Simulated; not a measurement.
## PbSe, a known structure type with other elements, at an estimated volume

```yaml
crystal:
  lattice:
    - [0.00000, 3.00318, 3.00318]
    - [3.00318, 0.00000, 3.00318]
    - [3.00318, 3.00318, 0.00000]
  atoms:
    - { symbol: Pb, position: [0.00000, 0.00000, 0.00000] }
    - { symbol: Se, position: [0.50000, 0.50000, 0.50000] }
```

Method: PBE, no spin polarisation; PAW, plane waves to 420 eV, 7×7×7 Γ-centred mesh, methfessel-paxton occupations (width 0.0832 eV), atoms fixed.

(1) Is it stable against the elements?

(2) What is the character of the valence top and the conduction bottom?

(3) Is the cell too large or too small?

(4) Describe some of the short contacts.

(5) What is the band gap?

(6) How is the charge shared?

Origin: a known structure type with other elements, at an estimated volume, so it need not be a known compound. Caveats: no spin-orbit coupling, which can shift this gap by tenths of an eV; the mesh misses a band edge that the path finds.

Answers

(1) -0.52 eV an atom against the elements' usual phases (free molecules for gases, crystals otherwise, with no correction for O₂ or N₂), so it is bound against them; other compounds may still compete. Relaxing would lower it.

(2) Within 0.7 eV of the edges, the states project mainly on Se p (63 %), Pb s (19 %) and Pb p (14 %) below the gap and on Pb p (63 %), Se p (17 %) and Se s (12 %) above it.

(3) The pressure is 6.0 GPa (compression positive), so with the atoms held at these fractions the cell would first expand.

(4) Pb–Se at 3.00 Å: least valence density 0.23 e/Å³ and ELF 0.30 there. These are pseudo-fields; inside the PAW spheres they differ from the all-electron ones.

(5) The gap is 0.08 eV, direct at the points sampled. A semilocal functional usually gives too small a gap.

(6) Bader charges in e: Pb +0.85, Se -0.85. In the mean Pb gives up most and Se takes most.

Run time: the run behind this (2 atoms in its input) took 12 s of wall time on one thread (processor not recorded). The program was a development build.
